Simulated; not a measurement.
Relaxing Zr3Ir

Method: DFT PBE, scalar-relativistic, plane waves, PAW. Cutoff 420 eV, Γ-centred k mesh, Gaussian smearing, no spin polarisation in the final step.

A relaxed cell is given with its space group left out.

```yaml
crystal:
  lattice:
    - [4.88390, 0.00000, 0.00000]
    - [-2.44195, 4.22958, 0.00000]
    - [0.00000, 0.00000, 4.97832]
  atoms:
    - { symbol: Zr, position: [0.00000, 0.00000, 0.50000] }
    - { symbol: Zr, position: [0.33333, 0.66667, 0.00000] }
    - { symbol: Zr, position: [0.66667, 0.33333, 0.00000] }
    - { symbol: Ir, position: [0.00000, 0.00000, 0.00000] }
```

Energies over the elements count from the elements' standard structures at the same level, with no empirical corrections.

(1) What space group does it have?

(2) What is its formation energy per atom?

(3) Is it a metal?

Answers

(1) P6/mmm (No. 191). Conventional cell: a = 4.884 Å, c = 4.978 Å. Zr on Wyckoff site b (1 atom of the primitive cell) has 2 Ir at 2.49 Å; around Zr on Wyckoff site c (2 atoms of the primitive cell) lie 3 Ir at 2.82 Å and 3 Zr at 2.82 Å; around Ir lie 2 Zr at 2.49 Å and 6 Zr at 2.82 Å.

(2) 0.17 eV/atom.

(3) Yes, bands cross the Fermi level on the 12×12×10 mesh.

The final run used a 12×12×10 mesh on its 4-atom cell and 0.10 eV smearing. The k mesh leaves about 4 meV/atom of noise in metals. Spin–orbit coupling is left out. The cell came from a trial start, so Zr3Ir may not exist in this structure.

Cost: 3 runs of about 2.3 core-minutes in all, on Arm Neoverse V1 (shared hosts).